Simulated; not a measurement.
Computed with DFT PBE, scalar-relativistic, plane waves, PAW. All cells share a 420 eV cutoff and Γ-centred k meshes spaced at most about 0.3 Å⁻¹ (about 0.25 or finer for metals, 2π included). No spin polarisation.

Temperature and zero-point effects are left out.

Two relaxed structures of In3GaN2:

A.

```xyz
6
Lattice="5.9782 0.0000 0.0000 0.0000 5.9782 0.0000 0.0000 0.0000 7.5870" Properties=species:S:1:pos:R:3 pbc="T T T"
In    0.0000    2.9891    3.7935
In    2.9891    0.0000    3.7935
In    2.9891    2.9891    3.7935
Ga    2.9891    2.9891    0.0000
N     2.9891    2.9891    5.8418
N     2.9891    2.9891    1.7451
```

B.

```xyz
6
Lattice="-3.0951 3.0951 4.0311 3.0951 -3.0951 4.0311 3.0951 3.0951 -4.0311" Properties=species:S:1:pos:R:3 pbc="T T T"
In    0.0000    0.0000    0.0000
In    0.0000    3.0951    0.0000
In    3.0951    0.0000    0.0000
Ga    0.0000    0.0000    4.0311
N     0.0000    3.0951    2.0155
N     3.0951    0.0000    2.0155
```

**Question.** Which form is favoured at zero pressure, and by what margin per atom?

**Answer.** A is lower, by 57 meV/atom. A has space group P4/mmm (No. 123), 45.2 Å³/atom and no gap on its mesh; B has space group I4/mmm (No. 139), 25.7 Å³/atom and no gap. Counting N atoms around Ga and In (those within 1.25 times the shortest such distance or 1.15 times the sum of covalent radii; the shortest distance is added where it is long for a bond; a slash parts the counts of unlike sites), A has In 2/4 from 3.6 Å, Ga 2 and B has In 2/8 from 3.7 Å, Ga 8 from 3.7 Å. The lower one is the more open, so pressure narrows the difference. Even the lower one lies +1.03 eV/atom against the reference forms of the elements (uncorrected), so neither is stable at this level. Both come from invented guesses. The lowest form computed isn't among them: it has space group P-6m2 (No. 187), 27.1 Å³/atom and lies 0.69 eV/atom below the best shown.

Cells relaxed within their symmetry can be saddle points. Some types were kept out of the candidates beforehand, so the set may lack a known form.
